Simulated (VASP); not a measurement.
Runs of VASP 6.6.1 on SiO2. The structure is trigonal, space group P3_121 (No. 152). Conventional cell: a = 4.913 Å, b = 4.913 Å, c = 5.405 Å, α = 90.00°, β = 90.00°, γ = 120.00°. Si (site symmetry 2) has 4 O at 1.60 to 1.61 Å as nearest neighbours. O (site symmetry 1) has 2 Si at 1.60 to 1.61 Å as nearest neighbours. The cell comes from a database or a generator and needn't be the stable form of this composition.

```csv
level,potentials or basis,gap on the mesh (eV),pressure (GPa),relaxed volume (Å³/atom),largest force (eV/Å)
PBE+D3(BJ),"VASP PAW PBE potentials, release 64 (Si, O)",(a),0.0,(b),0.02
LDA,"VASP PAW LDA potentials, release 64 (Si, O)",(c),0.0,12.17,-
r2SCAN,"VASP PAW PBE potentials, release 64 (Si, O)",6.62,0.0,12.59,-
PBE,"VASP PAW PBE potentials, release 64 (Si, O)",5.69,-0.1,13.33,0.02
```

Alike in all rows: task relaxation of cell and atoms; no spin polarisation; cell relaxed; k mesh 5 × 5 × 4; cutoff (eV) 600; smearing gaussian 0.05 eV.

Estimate the missing entries.

(a) 5.86; (b) 12.58; (c) 5.85.

Caveats: an odd mesh through Γ misses points on the zone boundary, where band edges often lie; the PAW data sets were made with another functional, which shifts forces and pressure a little (some runs).

Not every run made on this cell is shown here.

Wall time of the runs with 9 atoms in the input: PBE+D3(BJ) cell relaxation, 5.2 min; PBE cell relaxation, 5.7 min; LDA cell relaxation, 6.7 min; r2SCAN cell relaxation, 30 min. They ran on one MPI rank of AMD EPYC 9R45 (Zen 5) or Intel Xeon 6975P-C (Granite Rapids). Launch command: `mpirun -np 1 vasp_std > vasp.out`. Each time covers all that its run computed. The hosts were shared, so the times are rough.
